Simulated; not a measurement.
Method: DFT PBE, scalar-relativistic, plane waves, PAW. Settings: cutoff 420 eV, Γ-centred meshes spaced at most about 0.3 Å⁻¹ (2π included), Gaussian smearing. No spin polarisation.

Temperature and zero-point effects are left out.

Task: Which of these relaxed structures of Si₂GeC₃ is the lowest in energy?
1. Space group P6_3mc (No. 186), hexagonal, a = 3.148 Å, c = 15.459 Å. Around Si on its first site lie 4 C at 1.91–1.92 Å; Si on its second site has 4 C at 1.88–1.92 Å; Ge is surrounded by 4 C at 1.95–2.01 Å; C on its first site has 4 Si at 1.91–1.92 Å; 2 more sites not described.
2. Space group Cmc2_1 (No. 36), orthorhombic, a = 9.430 Å, b = 5.442 Å, c = 5.165 Å. Around Si lie 4 C at 1.89–1.91 Å; around Ge lie 4 C at 1.99–2.00 Å; around C on a site of symmetry 1 lie 3 Si at 1.89–1.91 Å and 1 Ge at 2.00 Å; around C on a site of symmetry m lie 2 Si at 1.89 Å and 2 Ge at 1.99–2.00 Å.

Result: 2. The other, cell 1, lies 14 meV/atom higher. Counting C atoms around Ge and Si (those within 1.25 times the shortest such distance or 1.15 times the sum of covalent radii): cell 2 has Si 4, Ge 4; cell 1 has Si 4, Ge 4. Both come from invented guesses.

Cells relaxed within their symmetry can be saddle points. Some structure types and database cells were kept out of the candidates from the start, so a known form may be missing.
